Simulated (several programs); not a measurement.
# TlBr (CsCl type) from semi-empirical methods to plane-wave DFT

Measured values to be reproduced:
- volume: 31.52 Å³ an atom (from the lattice constants; cubic a; a printed reference work on lattice parameters of common binary compounds)

TlBr in the CsCl-type structure, relaxed with r2SCAN in the unnamed code, was computed with several methods. Space group Pm-3m (No. 221), cubic; conventional cell a = 3.995 Å, 31.88 Å³ an atom. Tl has 8 Br at 3.46 Å; Br has 8 Tl at 3.46 Å. Calculated for a static, non-magnetic cell.

```
Tl Br
1.0
     3.99491    0.00000    0.00000
     0.00000    3.99491    0.00000
     0.00000    0.00000    3.99491
Tl Br
1 1
Direct
  0.00000 0.00000 0.00000
  0.50000 0.50000 0.50000
```

Gaps and times are for a single point on this cell; volume and bulk modulus come from each method's own relaxation or energy curve at fixed shape. Times are rough, from shared hosts (Arm Neoverse V1), and each method has its own mesh and cell size. A star marks a curve whose lowest point is an end point. PM7 (MOPAC), GFN1-xTB (tblite), GFN2-xTB (tblite) treat a cluster of cells at its zone centre, which samples few k points: where these miss a band edge, the gap comes out too large for that reason alone. Gaps from k meshes are read at a limited set of points (mesh, symmetry points, PBE's band edges), so each method's own least gap may be somewhat smaller. Force fields have no electrons; where one was fitted to this phase, its volume and modulus reflect the fit. xTB and the PM methods were fitted mostly to molecules, and can miss a solid's gap by electronvolts. Minimal bases can be far off for gaps. Times of the plane-wave ladder aren't listed, since it ran on unlike processors and cards. GLLB-SC's gap includes the derivative discontinuity. G0W0 is at finite bands, cutoff and mesh. d marks a direct gap, i an indirect one (no mark: not told apart), a dash a value that wasn't computed or didn't pass its checks.

```json
{"method": "TlBr_msw.poly (LAMMPS)", "kind": "force field", "gap (eV)": "–", "own volume (Å³/atom)": "31.64", "bulk modulus (GPa)": "–", "atoms computed": "2", "processor time": "–"}
{"method": "light PBE (260 eV and a coarse mesh)", "kind": "light plane-wave", "gap (eV)": "1.78 d", "own volume (Å³/atom)": "–", "bulk modulus (GPa)": "–", "atoms computed": "2", "processor time": "0.68 s"}
{"method": "GFN1-xTB (tblite)", "kind": "tight binding", "gap (eV)": "4.75", "own volume (Å³/atom)": "–", "bulk modulus (GPa)": "–", "atoms computed": "cluster", "processor time": "–"}
{"method": "PBE", "kind": "semilocal", "gap (eV)": "1.88 d", "own volume (Å³/atom)": "33.27", "bulk modulus (GPa)": "20", "atoms computed": "2", "processor time": "–"}
{"method": "GFN2-xTB (tblite)", "kind": "tight binding", "gap (eV)": "5.65", "own volume (Å³/atom)": "–", "bulk modulus (GPa)": "–", "atoms computed": "cluster", "processor time": "–"}
{"method": "PBE/single zeta (GPAW)", "kind": "small basis", "gap (eV)": "1.77 d", "own volume (Å³/atom)": "–", "bulk modulus (GPa)": "–", "atoms computed": "2", "processor time": "–"}
{"method": "r2SCAN", "kind": "semilocal", "gap (eV)": "2.33 d", "own volume (Å³/atom)": "31.88", "bulk modulus (GPa)": "25", "atoms computed": "2", "processor time": "–"}
{"method": "PBE/SZV (CP2K)", "kind": "small basis", "gap (eV)": "1.68 d", "own volume (Å³/atom)": "35.12*", "bulk modulus (GPa)": "24*", "atoms computed": "2", "processor time": "–"}
{"method": "GLLB-SC (GPAW)", "kind": "model potential", "gap (eV)": "3.56", "own volume (Å³/atom)": "–", "bulk modulus (GPa)": "–", "atoms computed": "2", "processor time": "–"}
{"method": "PBE+SOC", "kind": "semilocal", "gap (eV)": "1.29 i", "own volume (Å³/atom)": "–", "bulk modulus (GPa)": "–", "atoms computed": "2", "processor time": "–"}
{"method": "PBE/DZVP (CP2K)", "kind": "small basis", "gap (eV)": "1.89 d", "own volume (Å³/atom)": "33.78", "bulk modulus (GPa)": "20", "atoms computed": "2", "processor time": "–"}
{"method": "PM7 (MOPAC)", "kind": "semi-empirical", "gap (eV)": "8.24", "own volume (Å³/atom)": "–", "bulk modulus (GPa)": "–", "atoms computed": "cluster", "processor time": "–"}
{"method": "PBE0", "kind": "hybrid", "gap (eV)": "3.22 d", "own volume (Å³/atom)": "–", "bulk modulus (GPa)": "–", "atoms computed": "2", "processor time": "–"}
{"method": "HSE06", "kind": "hybrid", "gap (eV)": "2.58 d", "own volume (Å³/atom)": "–", "bulk modulus (GPa)": "–", "atoms computed": "2", "processor time": "–"}
{"method": "G0W0@r2SCAN (140 eV screening cutoff)", "kind": "many-body", "gap (eV)": "3.22", "own volume (Å³/atom)": "–", "bulk modulus (GPa)": "–", "atoms computed": "2", "processor time": "–"}
{"method": "G0W0@HSE06 (140 eV screening cutoff)", "kind": "many-body", "gap (eV)": "3.36", "own volume (Å³/atom)": "–", "bulk modulus (GPa)": "–", "atoms computed": "2", "processor time": "–"}
{"method": "G0W0@PBE (210 eV screening cutoff)", "kind": "many-body", "gap (eV)": "3.02", "own volume (Å³/atom)": "–", "bulk modulus (GPa)": "–", "atoms computed": "2", "processor time": "–"}
```

Against HSE06 (2.58 eV) and with closed or daggered gaps left aside, the nearest gap at the points sampled is that of r2SCAN (-0.25 eV) and the farthest that of PM7 (MOPAC) (+5.66 eV). HSE06 is only a yardstick of convenience, and nearness to it can be luck.

Volumes against r2SCAN's: TlBr_msw.poly (LAMMPS) -0.7 %, PBE +4.4 %, PBE/DZVP (CP2K) +6.0 %.

Runs without a result: PM6 (MOPAC) (single point, out of time).

Comparison with experiment:
- Volume, measured 31.52 Å³ an atom: TlBr_msw.poly (LAMMPS) +0.4 %, PBE +5.5 %, r2SCAN +1.1 %, PBE/DZVP (CP2K) +7.2 %.
The calculations are for a static lattice; samples hold vibrations, temperature and, in optical gaps, excitons. A measured value is shown where most reports agree with it, and only for the quantities listed.

Only the rows marked +SOC include spin-orbit coupling.
